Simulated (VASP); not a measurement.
Input of a VASP 6.6.1 run:

File INCAR:

```
ALGO = Normal
EDIFF = 1E-7
ENCUT = 520
GGA = PE
ISIF = 2
ISMEAR = -1
LASPH = True
LCHARG = False
LREAL = False
LWAVE = False
NBANDS = 10
NELM = 60
PREC = Accurate
SIGMA = 0.03
```

File KPOINTS:

```
k-points
0
Gamma
  11 11 11
```

The input POSCAR:

```
Rb
1.0
    0.0000000000      3.5757758617      3.5757758617
    3.5757758617      0.0000000000      3.5757758617
    3.5757758617      3.5757758617      0.0000000000
Rb
1
Direct
    0.0000000000      0.0000000000      0.0000000000
```

Potentials or basis: VASP PAW PBE potentials, release 64 (Rb_sv).

Launch:

```console
$ cat potpaw_PBE.64/Rb_sv/POTCAR > POTCAR
$ mpirun -np 1 vasp_std > vasp.out
```

(1) What does it give for the pressure?

(2) Estimate the band gap on the k mesh.

## Answers

(1) 0.0 GPa.

(2) none (metal or under the smearing width).

The PBE single point behind this needed 51 s (wall time) on one MPI rank of Intel Xeon Platinum 8259CL (Skylake/Cascade Lake). The host was shared with other jobs.
